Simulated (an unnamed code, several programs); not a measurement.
MgBr2 in the anatase structure, relaxed with PBE in the unnamed code (plane waves, PAW): space group I4_1/amd (No. 141), tetragonal; conventional cell a = 5.476 Å, c = 11.645 Å, 29.10 Å³ an atom. Around Mg lie 6 Br at 2.62–2.75 Å; around Br lie 3 Mg at 2.62–2.75 Å. The cell was then scaled with its shape and fractional coordinates held, which makes it stiffer than a relaxed compression. (Calculated; spin-unpolarised; the phase may be known or hypothetical.)

| V (Å³/atom) | E (meV/atom) |
| --- | --- |
| 27.355 | 12.01 |
| 28.228 | 2.80 |
| 29.101 | 0.00 |
| 30.847 | 9.98 |

Q: Pass a cubic E = c₀ + c₁u + c₂u² + c₃u³, with u = V − 28.883 Å³, through these points.

A: c₀ = 0.15, c₁ = -1.490, c₂ = 3.756, c₃ = -0.2286 (meV and Å³).

Q: Where is the minimum, and what bulk modulus follows?

A: dE/du = 0 at u = +0.202, so V₀ = 29.09 Å³. B = V₀ d²E/dV² = 29.09 × (2c₂ + 6c₃u) = 29.09 × 7.235 = 210 meV/Å³, and 1 meV/Å³ is 0.16022 GPa: 34 GPa. A third-order Birch-Murnaghan fit to all five points gives 29.09 Å³ and 33 GPa.

Q: Predict the energy and the pressure at the withheld volume, 29.974 Å³.

A: With u = +1.091: E ≈ 2.70 meV and P = −dE/dV ≈ -0.94 GPa. The run gives 2.66 meV and, from its stress, -0.94 GPa.

Time and hardware: 5 of the runs behind this (PBE single point; inputs of 6 atoms) took 3 to 3.5 s of wall time each (median 3.3 s), on 2 threads of Arm Neoverse V2. Launch command: `dft run input.yaml --threads 2 --pin off --max-ram 3686MiB --backend cpu --events-out ev --progress --plain --runs-dir out`. The hosts were shared, and the unnamed code was a development build.
